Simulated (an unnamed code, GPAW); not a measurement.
## Ta2CS2 MXene bilayer, AB: converging a work function

Wanted: a convergence study on the slab Ta2CS2 MXene bilayer, AB.

Program: GPAW 26.7.0 and the unnamed code. Level of theory: unnamed-code plane waves; layer without images along its normal, relaxation of atoms and in-plane cell, with D3(BJ) dispersion; PAW set soft_1, in the first sound run; inputs show where later runs differ. Results are calculated unless marked as measured.

Most raw output is cut from this account.

## Step 1: The starting structure

The cell holds 10 atoms: 4 S, 4 Ta and 2 C. Cell: a = 3.226 Å, b = 3.226 Å, c = 33.233 Å, α = 90.0°, β = 90.0°, γ = 120.0°. Regions: layer 1: Ta2CS2 MXene, 5 atoms (2 S, 2 Ta and 1 C); layer 2: Ta2CS2 MXene, 5 atoms (2 S, 2 Ta and 1 C). Vacuum lies along c.

## Step 2: Relaxing the atoms

The atoms are relaxed first, since the surface dipole, and with it the work function, follows the positions of the outer layers.

Contents of input.yaml:

```yaml
crystal:
  lattice:
    - [3.22608, 0.0, 0.0]
    - [-1.61304, 2.7938672346, 0.0]
    - [0.0, 0.0, 33.2327961502]
  atoms:
    - { symbol: S, position: [0.3333333333, 0.6666666667, 0.2708168148] }
    - { symbol: Ta, position: [0.6666666667, 0.3333333333, 0.3245370558] }
    - { symbol: C, position: [0.0, 0.0, 0.3628403395] }
    - { symbol: Ta, position: [0.3333333333, 0.6666666667, 0.4011436232] }
    - { symbol: S, position: [0.6666666667, 0.3333333333, 0.4548638642] }
    - { symbol: S, position: [0.6666666667, 0.3333333333, 0.5451361358] }
    - { symbol: Ta, position: [0.0, 0.0, 0.5988563768] }
    - { symbol: C, position: [0.3333333333, 0.6666666667, 0.6371596605] }
    - { symbol: Ta, position: [0.6666666667, 0.3333333333, 0.6754629442] }
    - { symbol: S, position: [0.0, 0.0, 0.7291831852] }
  periodic: [true, true, false]
kpoints:
  mp_grid: { grid: [12, 12, 1] }
hamiltonian:
  xc: pbe
  dispersion: d3bj
  pseudopotentials: { kind: paw, paw: { folder: soft_1 } }
scf:
  occupations: { method: fermi_dirac, width: 0.05 }
relax:
  f_tol: 0.01
  max_steps: 90
  cell: {}
```

Launch:

```bash
$ dft run input.yaml --threads 4 --pin off --max-ram 8192MiB --backend cpu --events-out ev --progress --plain --runs-dir out
```

Elapsed: 94 s, on 4 threads of Intel Xeon Platinum 8259CL at 2.50GHz (Skylake/Cascade Lake), shared host; peak memory 1.2 GiB.

Relaxation path:

```csv
step,energy less that of the first step (eV),largest force component (eV/Å),volume (Å³)
1,0.0000,2.2343,489.11
2,-0.9426,0.3303,487.14
3,-1.0093,0.2737,500.52
4,-1.0166,0.0356,498.20
5,-1.0166,0.0112,498.51
6,-1.0166,0.0036,498.60
7*,-1.0181,0.0036,498.60
```

Relaxation steps marked * repeat the geometry before them on a plane-wave basis chosen anew for their cell, so energy and pressure can jump there.

The run keeps the 12 symmetry operations that it works with, so distortions that break them were not tested.

```csv
cell as run,before,after,change
a (Å),3.226,3.257,+1.0 %
b (Å),3.226,3.257,+1.0 %
```

The atoms that moved most (Å, along periodic axes as changes of fractional coordinates times the final cell, across vacuum about the mean position):

```csv
atom,dx,dy,dz,length
S1,0.000,0.000,0.339,0.339
S10,0.000,0.000,-0.339,0.339
Ta2,0.000,0.000,0.181,0.181
Ta9,0.000,0.000,-0.181,0.181
S6,0.000,0.000,0.159,0.159
S5,0.000,0.000,-0.159,0.159
C8,0.000,0.000,-0.091,0.091
C3,0.000,0.000,0.091,0.091
```

Numbers from this step:

```yaml
free_energy: -43856.2127 eV
smearing_term_ts: 0.02608 eV
symmetry_operations: 12
```

The relaxation lowered the energy of the cell by 1.02 eV.

## Step 3: Plane waves, PBE

The work function is the vacuum plateau of the electrostatic potential less the Fermi level; a dipole layer lets the two faces have plateaus of their own.

This step: GPAW, PAW setups; slab in vacuum (GPAW 26.7.0).

The cell differs from the one that the last finished run ended in (c 54.266 → 32.555 Å).

Contents of run.py:

```python
import json
import numpy as np
from ase import Atoms
from gpaw import GPAW, PW

slab = Atoms(
    ['S', 'Ta', 'C', 'Ta', 'S', 'S', 'Ta', 'C', 'Ta', 'S'],
    positions=[
        [-0.00000, 1.88057, 9.00000],
        [1.62862, 0.94029, 10.62720],
        [0.00000, 0.00000, 11.81020],
        [-0.00000, 1.88057, 12.99690],
        [1.62862, 0.94029, 14.61860],
        [1.62862, 0.94029, 17.93660],
        [0.00000, 0.00000, 19.55830],
        [-0.00000, 1.88057, 20.74501],
        [1.62862, 0.94029, 21.92800],
        [-0.00000, 0.00000, 23.55521]],
    cell=[[3.25724, 0.0, 0.0], [-1.62862, 2.82086, -0.0], [0.0, -0.0, 32.5552]],
    pbc=[True, True, False])

slab.calc = GPAW(mode=PW(500), xc='PBE', kpts={'size': (12, 12, 1), 'gamma': True},
                 occupations={'name': 'fermi-dirac', 'width': 0.05}, nbands='160%',
                 convergence={'density': 1e-05}, maxiter=200,
                 poissonsolver={'dipolelayer': 'xy'},
                 symmetry={'tolerance': 1e-3}, txt='slab.txt')
result = {}
energy = slab.get_potential_energy()
fermi = slab.calc.get_fermi_level()
v = slab.calc.get_electrostatic_potential().mean((0, 1)) - fermi
n = slab.calc.get_pseudo_density().mean((0, 1))
L = slab.cell[2, 2]
z = np.arange(len(v)) * L / len(v)
low, high = slab.positions[:, 2].min(), slab.positions[:, 2].max()
below, above = np.interp([low - 6.8, high + 6.8], z, v)
slopes = [np.interp(x, z, np.gradient(v, z)) for x in (low - 6.8, high + 6.8)]
eps = np.array([[slab.calc.get_eigenvalues(k, s) for k in range(len(slab.calc.get_ibz_k_points()))]
                for s in range(slab.calc.get_number_of_spins())]) - fermi
top, bottom = eps[eps < 0].max(), eps[eps > 0].min()
dipole = slab.get_dipole_moment()[2]
print(f'energy {energy:.4f} eV, Fermi level {fermi:.4f} eV, dipole {dipole:.5f} e A')
print(f'potential 6.8 A off the faces, from the Fermi level: lower {below:.4f} eV, upper {above:.4f} eV')
print(f'slope of the potential there: lower {slopes[0]:.5f}, upper {slopes[1]:.5f} eV/A')
print(f'nearest levels on the mesh: {top:.4f} and {bottom:.4f} eV')
print('magnetic moment', round(slab.get_magnetic_moment(), 3))
result.update(energy=energy, fermi=fermi, dipole=dipole, below=below, above=above, slopes=slopes, edges=[top, bottom],
              z=z.tolist(), v=v.tolist(), n=n.tolist(), positions=slab.positions.tolist(),
              forces=slab.get_forces(apply_constraint=False).tolist(), moments=slab.get_magnetic_moments().tolist())
json.dump(result, open('result.json', 'w'))
```

Launch:

```bash
$ OMP_NUM_THREADS=1 OPENBLAS_NUM_THREADS=1 python run.py
```

This step gave:

| Quantity | Value |
| --- | --- |
| dipole along the normal | -3.33e-5 e·Å |
| levels nearest the Fermi level on the mesh | -0.06547, 0.01009 eV from the Fermi level |
| upper work function | 5.361 eV |
| lower work function | 5.363 eV |

The electrostatic potential energy of an electron (without an applied field's), less the Fermi level, planar mean oscillates, so the rows of the table below give means over windows of 1 Å about each position, cut where the curve ends. Its maxima inside the range that stand out by 2 % of the span (Å: eV): 9.7: -5.75, 11.4: -9.52, 12.1: -9.79, 13.9: -6.05, 16.3: 4.78, 18.6: -5.88, 20.3: -9.46, 21.1: -9.52, 22.9: -5.75. Its minima: 9.0: -17.9, 10.7: -22.4, 11.8: -12.6, 13.0: -22.4, 14.6: -17.9, 17.9: -17.9, 19.6: -22.4, 20.7: -12.6, 21.9: -22.4, 23.5: -17.9.

Electrostatic potential energy of an electron (without an applied field's), less the Fermi level, planar mean against z; means over each step:

z (Å), electrostatic potential energy of an electron (without an applied field's), less the Fermi level, planar mean (eV) and a bar from the least value:
```
        0        5.4 ##############################
        1        5.4 ##############################
        2        5.4 ##############################
        3        5.4 ##############################
        4        5.4 ##############################
        5        5.4 ##############################
        6        5.4 ##############################
        7        5.2 ##############################
        8        2.3 ##########################
        9      -12.3 ########
       10      -11.2 #########
       11      -16.2 ###
       12      -11.1 #########
       13      -18.5 
       14       -9.3 ############
       15       -8.1 #############
       16        4.2 #############################
       17        1.5 #########################
       18      -12.5 ########
       19      -12.3 ########
       20      -15.3 ####
       21      -11.4 #########
       22      -18.3 
       23       -9.5 ###########
       24       -6.8 ###############
       25        4.6 #############################
       26        5.3 ##############################
       27        5.4 ##############################
       28        5.4 ##############################
       29        5.4 ##############################
       30        5.4 ##############################
       31        5.4 ##############################
       32        5.4 ##############################
```

The pseudo valence density, planar mean oscillates, so the rows of the table below give means over windows of 2.33 Å about each position, cut where the curve ends. Its maxima inside the range that stand out by 2 % of the span (Å: e/Å³): 9.3: 0.481, 10.7: 1.28, 13.0: 1.28, 14.3: 0.479, 18.2: 0.479, 19.6: 1.28, 21.9: 1.28, 23.3: 0.481. Its minima: 9.7: 0.446, 11.8: 0.568, 14.0: 0.450, 16.3: 0.0277, 18.6: 0.450, 20.7: 0.568, 22.9: 0.446.

The pseudo valence density, planar mean by z; means over each step:

```csv
z (Å),"pseudo valence density, planar mean (e/Å³)"
3.50,0
5.83,6.3e-4
8.16,0.205
10.48,0.736
12.82,0.750
15.14,0.271
17.48,0.282
19.80,0.753
22.13,0.733
24.46,0.192
26.80,5.2e-4
29.12,0
```

Force by atom:

```csv
atom,x (eV/Å),y (eV/Å),z (eV/Å),size
S1,0.000,0.000,-0.183,0.183
Ta2,0.000,0.000,-0.102,0.102
C3,0.000,0.000,-0.007,0.007
Ta4,0.000,0.000,0.022,0.022
S5,0.000,0.000,0.074,0.074
S6,0.000,0.000,-0.075,0.075
Ta7,0.000,0.000,-0.021,0.021
C8,0.000,0.000,0.007,0.007
Ta9,0.000,0.000,0.101,0.101
S10,0.000,0.000,0.182,0.182
```

The potential is flat to 1.6e-5 eV/Å where it is read, so the vacuum is wide enough. The geometry is the other program's minimum (found with a dispersion term); here the largest force on a free atom is 0.18 eV/Å.

## Step 4: Cutoff 200

The cutoff limits how sharply the smooth valence waves can vary, which tells mostly near the atoms.

Changes to run.py since step 3:

```diff
@@ -21,3 +21,3 @@
 
-slab.calc = GPAW(mode=PW(500), xc='PBE', kpts={'size': (12, 12, 1), 'gamma': True},
+slab.calc = GPAW(mode=PW(200), xc='PBE', kpts={'size': (12, 12, 1), 'gamma': True},
                  occupations={'name': 'fermi-dirac', 'width': 0.05}, nbands='160%',
```

The run finished. A setting was moved off its sound value on purpose, so it serves as a test and not as the result.

The fault put into the input: a cutoff under that of the base run: the energy of the cell lies 7.7 eV from the base value (ecut = 200).

The two runs compared:

```csv
quantity,this run,sound run,difference
upper work function (eV),5.3606,5.3615,-9.0e-4
lower work function (eV),5.3601,5.3629,-0.00273
```

## Step 5: Cutoff 300

Changes to run.py since step 4:

```diff
@@ -21,3 +21,3 @@
 
-slab.calc = GPAW(mode=PW(200), xc='PBE', kpts={'size': (12, 12, 1), 'gamma': True},
+slab.calc = GPAW(mode=PW(300), xc='PBE', kpts={'size': (12, 12, 1), 'gamma': True},
                  occupations={'name': 'fermi-dirac', 'width': 0.05}, nbands='160%',
```

The run finished. A setting was moved off its sound value on purpose, so it serves as a test and not as the result.

The fault put into the input: a cutoff under that of the base run: the energy of the cell lies 1.6 eV from the base value (ecut = 300).

Side by side:

```csv
quantity,this run,sound run,difference
upper work function (eV),5.3602,5.3615,-0.00130
lower work function (eV),5.3602,5.3629,-0.00265
```

## Step 6: Cutoff 700: ecut = 700

Changes to run.py since step 5:

```diff
@@ -21,3 +21,3 @@
 
-slab.calc = GPAW(mode=PW(300), xc='PBE', kpts={'size': (12, 12, 1), 'gamma': True},
+slab.calc = GPAW(mode=PW(700), xc='PBE', kpts={'size': (12, 12, 1), 'gamma': True},
                  occupations={'name': 'fermi-dirac', 'width': 0.05}, nbands='160%',
```

Numbers from this step:

```yaml
dipole_along_the_normal: -1.19e-4 e·Å
levels_nearest_the_fermi_level_on_the_mesh: -0.06550, 0.01015 eV from the Fermi level
lower_work_function: 5.361 eV
```

The electrostatic potential energy of an electron (without an applied field's), less the Fermi level, planar mean oscillates, so the rows of the table below give means over windows of 2 Å about each position, cut where the curve ends. Its maxima inside the range that stand out by 2 % of the span (Å: eV): 9.7: -5.75, 11.4: -9.55, 12.1: -9.68, 13.9: -5.86, 16.3: 4.78, 18.6: -6.07, 20.3: -9.46, 21.2: -9.55, 22.8: -5.95. Its minima: 9.0: -17.9, 10.7: -22.4, 11.8: -12.6, 13.0: -22.4, 14.6: -17.8, 17.9: -17.8, 19.5: -22.4, 20.8: -12.6, 22.0: -22.3, 23.6: -17.6.

Table of electrostatic potential energy of an electron (without an applied field's), less the Fermi level, planar mean by z; means over each step:

```csv
z (Å),"electrostatic potential energy of an electron (without an applied field's), less the Fermi level, planar mean (eV)"
0,5.36
2,5.36
4,5.36
6,5.35
8,-0.445
10,-14.0
12,-13.1
14,-12.8
16,2.65
18,-8.29
20,-14.8
22,-13.7
24,-5.33
26,5.28
28,5.36
30,5.36
32,5.36
```

The pseudo valence density, planar mean oscillates, so the rows of the table below give means over windows of 2.44 Å about each position, cut where the curve ends. Its maxima inside the range that stand out by 2 % of the span (Å: e/Å³): 9.4: 0.481, 10.6: 1.27, 13.0: 1.28, 14.3: 0.481, 18.2: 0.481, 19.5: 1.28, 22.0: 1.27, 23.1: 0.481. Its minima: 9.8: 0.442, 11.9: 0.569, 13.8: 0.444, 16.3: 0.0277, 18.7: 0.444, 20.7: 0.569, 22.8: 0.442.

Pseudo valence density, planar mean against z; means over each step:

z (Å), pseudo valence density, planar mean (e/Å³) and a bar:
```
     3.66       0.00 
     6.10       0.00 
     8.54       0.28 ###########
    10.98       0.75 ############################
    13.42       0.71 ###########################
    15.86       0.16 ######
    18.30       0.52 ####################
    20.74       0.79 ##############################
    23.18       0.52 ####################
    25.62       0.02 #
    28.06       0.00
```

Force by atom:

```csv
atom,x (eV/Å),y (eV/Å),z (eV/Å),size
S1,0.000,0.000,-0.184,0.184
Ta2,0.000,0.000,-0.100,0.100
C3,0.000,0.000,-0.008,0.008
Ta4,0.000,0.000,0.021,0.021
S5,0.000,0.000,0.075,0.075
S6,0.000,0.000,-0.075,0.075
Ta7,0.000,0.000,-0.021,0.021
C8,0.000,0.000,0.008,0.008
Ta9,0.000,0.000,0.101,0.101
S10,0.000,0.000,0.184,0.184
```

The upper face's work function is 5.361 eV, against 5.361 eV in the first plane-wave PBE run at this geometry.

## Step 7: K mesh 4×4

The mesh in the plane samples the bands: a metal's Fermi level needs it dense, and band edges must lie on it.

Changes to run.py since step 6:

```diff
@@ -21,3 +21,3 @@
 
-slab.calc = GPAW(mode=PW(700), xc='PBE', kpts={'size': (12, 12, 1), 'gamma': True},
+slab.calc = GPAW(mode=PW(500), xc='PBE', kpts={'size': (4, 4, 1), 'gamma': True},
                  occupations={'name': 'fermi-dirac', 'width': 0.05}, nbands='160%',
```

The run finished with changed settings (kpts = [4, 4]); it serves as a test.

The two runs compared:

```csv
quantity,this run,sound run,difference
upper work function (eV),5.2389,5.3615,-0.123
lower work function (eV),5.2375,5.3629,-0.125
```

The two runs differ clearly in the lower work function: 5.24 eV against 5.36 eV.

## Step 8: K mesh 7×7

Changes to run.py since step 7:

```diff
@@ -21,3 +21,3 @@
 
-slab.calc = GPAW(mode=PW(500), xc='PBE', kpts={'size': (4, 4, 1), 'gamma': True},
+slab.calc = GPAW(mode=PW(500), xc='PBE', kpts={'size': (7, 7, 1), 'gamma': True},
                  occupations={'name': 'fermi-dirac', 'width': 0.05}, nbands='160%',
```

The run finished with changed settings (kpts = [7, 7]); it serves as a test.

Side by side:

```csv
quantity,this run,sound run,difference
upper work function (eV),5.5460,5.3615,0.185
lower work function (eV),5.5460,5.3629,0.183
```

One result that differs is the upper work function, 5.55 eV against 5.36 eV.

(Part 1 of 2 ends here.)

[Logs are printed without paths, hosts, clocks, repeated set-up lines and the standing remarks that a program may print on its own settings, such as how far it seeks lower states.]

[Hosts, paths, dates, database ids (printed as entryN), source tags and the programs' standing remarks are cut or masked in the printed files.]
